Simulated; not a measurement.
Computed with an electronic-structure code, DFT PBE, scalar-relativistic, plane waves, PAW. All cells share a 420 eV cutoff and Γ-centred k meshes spaced about 0.3 Å⁻¹ or finer (0.25 for metals, 2π included). Collinear spin where magnetic atoms keep a moment.

Relaxed structures of Cd2ReGe2Se, with energies over the first row. Coordination counts Ge or Se atoms around Cd and Re (for each partner element, those within 1.25 times its shortest distance or 1.15 times the sum of covalent radii, where it is the nearest in units of that sum or under 1.3; the shortest distance is added where it is long for a bond; a slash parts the counts of unlike sites).

| # | form | sites | V (Å³/atom) | coordination | ΔE (meV/atom) | moments |
| --- | --- | --- | --- | --- | --- | --- |
| 1 | P-6m2 | Cd 2g; Re 1a; Ge 2h; Se 1f | 21.3 | Cd 6, Re 6 | 0 | no moments |
| 2 | P-6m2 | Cd 2g; Re 1a; Ge 2h; Se 1d | 21.6 | Cd 6, Re 6 | 43 | no moments |

A further structure, relaxed alike (no moments):

```yaml
crystal:
  lattice:
    - [4.23609, 0.00000, 0.00000]
    - [0.00000, 4.23609, 0.00000]
    - [0.00000, 0.00000, 7.21127]
  atoms:
    - { symbol: Cd, position: [0.50000, 0.50000, 0.64620] }
    - { symbol: Cd, position: [0.00000, 0.00000, 0.40977] }
    - { symbol: Re, position: [0.00000, 0.00000, 0.79203] }
    - { symbol: Ge, position: [0.50000, 0.00000, 0.96520] }
    - { symbol: Ge, position: [0.00000, 0.50000, 0.96520] }
    - { symbol: Se, position: [0.50000, 0.50000, 0.22159] }
```

Question: Place it among the others.

Answer: It is the highest, 132 meV/atom above row 1, with space group P4mm (No. 99) and 21.6 Å³/atom. Counting Ge or Se atoms around Cd and Re, this cell has Cd 4 from 3.3 Å/5, Re 4 and row 1 has Cd 6, Re 6. Row 1 holds Ge–Ge pairs (shortest 2.45 Å); in this cell the shortest Ge–Ge distance is 3.00 Å. Around Cd on its first site lie 1 Se at 3.06 Å, 4 Ge at 3.13 Å, 4 Re at 3.17 Å and 4 Cd at 3.45 Å; Re is surrounded by 4 Ge at 2.46 Å, 1 Cd at 2.76 Å and 4 Cd at 3.17 Å; around Ge lie 2 Re at 2.46 Å, 2 Se at 2.81 Å, 4 Ge at 3.00 Å and 2 Cd at 3.13 Å; Se is surrounded by 4 Ge at 2.81 Å, 1 Cd at 3.06 Å and 4 Cd at 3.29 Å; 1 more site not described.

Even the lowest cell shown lies +0.10 eV/atom against the elements' standard structures at this level. Spin–orbit coupling, which can matter for Re, is left out. Trial moments fell under 0.15 μB along the way in P-6m2 and P4mm; another start might hold them. Cells relaxed within their symmetry can be saddle points. Some types were kept out of the candidates beforehand, so the set may lack a known form.

Wall-clock times, where recorded: PBE cell relaxation (6 runs, 6 atoms), 2.1 to 5 min each on one thread; PBE phonon run, 18 min on 3 threads. They ran on Arm Neoverse V1. Launch command of the longest: `dft run input.yaml --threads 3 --pin off --max-ram 7680MiB --backend cpu --events-out ev --progress --plain --runs-dir out`. This isn't a like-for-like benchmark. The hosts were shared, and the program was a development build.
